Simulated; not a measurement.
**Hf started on an Al site in zincblende AlAs, 64 atoms, charge +1**

All numbers come from an electronic-structure code (PAW, plane waves, no spin–orbit coupling) at the single k point (¼, ¼, ¼) without its symmetry partners. The atoms were relaxed with PBEsol in a fixed cell; other functionals are single points on those atoms unless said otherwise. The valence top and gap of the host come from its small cell on a dense mesh, with the band extrema sought between the mesh points, lined up by the mean potential, PBEsol gap 1.34 eV, HSE06 gap 2.09 eV. The charge correction uses an assumed dielectric constant of 10.1.

Relaxed structure:

```
CELL_PARAMETERS angstrom
11.34820 0.00000 0.00000
0.00000 11.34820 0.00000
0.00000 0.00000 11.34820
ATOMIC_POSITIONS crystal
Al 0.00012 0.99973 0.00045
Al 0.99939 0.99925 0.50067
Al 0.99912 0.49997 0.99981
Al 0.99997 0.49968 0.50016
Al 0.50003 0.99926 0.00001
Al 0.50014 0.99978 0.50031
Al 0.49993 0.49983 0.00058
Al 0.24974 0.24969 0.00078
Al 0.24669 0.24646 0.49919
Al 0.24930 0.74999 0.00009
Al 0.24672 0.75324 0.50286
Al 0.75030 0.24951 0.00022
Al 0.75366 0.24642 0.50297
Al 0.75030 0.74988 0.00006
Al 0.75221 0.75185 0.49885
Al 0.24979 0.00013 0.25019
Al 0.24968 0.99979 0.75073
Al 0.24650 0.49845 0.24705
Al 0.24693 0.50235 0.75423
Al 0.75032 0.99957 0.24987
Al 0.75042 0.99979 0.75104
Al 0.75339 0.50217 0.24730
Al 0.75178 0.49832 0.75232
Al 0.00025 0.24936 0.25009
Al 0.99992 0.24956 0.75067
Al 0.99996 0.75031 0.24992
Al 0.99988 0.75005 0.75042
Al 0.49871 0.24638 0.24716
Al 0.50243 0.24657 0.75392
Al 0.50223 0.75349 0.24710
Al 0.49863 0.75217 0.75239
Hf 0.49653 0.49660 0.49700
As 0.12504 0.12473 0.12539
As 0.12383 0.12363 0.62599
As 0.12370 0.62531 0.12415
As 0.12445 0.62470 0.62545
As 0.62558 0.12371 0.12424
As 0.62519 0.12405 0.62563
As 0.62514 0.62494 0.12485
As 0.62726 0.62723 0.62764
As 0.37512 0.37490 0.12527
As 0.36926 0.36909 0.63273
As 0.37428 0.87582 0.12435
As 0.37523 0.87569 0.62565
As 0.87594 0.37431 0.12461
As 0.87579 0.37512 0.62574
As 0.87506 0.87485 0.12514
As 0.87500 0.87503 0.62605
As 0.37520 0.12454 0.37562
As 0.37447 0.12397 0.87647
As 0.36911 0.63222 0.36941
As 0.37549 0.62530 0.87626
As 0.87596 0.12380 0.37484
As 0.87532 0.12484 0.87565
As 0.87594 0.62518 0.37556
As 0.87512 0.62537 0.87529
As 0.12476 0.37476 0.37548
As 0.12407 0.37439 0.87652
As 0.12404 0.87589 0.37496
As 0.12485 0.87492 0.87535
As 0.63228 0.36907 0.36991
As 0.62527 0.37510 0.87625
As 0.62539 0.87555 0.37555
As 0.62562 0.87507 0.87572
```

Chemical potentials μ are those of reference phases of the elements at zero temperature by the same functional (the usual solids, diamond for C, grey Sn, and the molecules H2, N2, O2, F2, Cl2, Br2 and S8).

```tsv
functional	E(defect) − E(host) − Σ nμ + q·E_VBM (eV)	monopole (eV)	alignment (eV)	formation energy at E_F = VBM (eV)	moment (μB)	wall time, shared host
PBEsol	-0.16	0.18	0.19	0.21	0 (no spin)	6.1 s on NVIDIA GB300 (relaxation)
HSE06	-0.57	0.18	0.20	-0.19	0 (no spin)	39 s on NVIDIA GB300
```

How does the monopole term follow by hand for this cubic cell?

q²·α·e²/(4πε₀)/(2εL) with the Madelung constant α = 2.837 and e²/4πε₀ = 14.40 eV·Å: 1 × 2.837 × 14.40 / (2 × 10.1 × 11.348) = 0.18 eV.

HSE06 one-electron levels near the gap (the ten most localised at most), from the host's valence top, not corrected for the charge's images:

| level (eV) | spin | filling | atoms sharing it | element of the atom with most weight |
| --- | --- | --- | --- | --- |
| -0.21 | both | 2.00 | 49.6 | spread |
| -0.21 | both | 2.00 | 49.6 | spread |
| 2.28 | both | 0.00 | 7.1 | Hf |
| 2.28 | both | 0.00 | 7.1 | Hf |

All elements are taken at their own reference at once; growth conditions shift these energies, within the limits that competing phases set.

One k point and a cell of this size can leave errors of several tenths of an eV in such numbers.
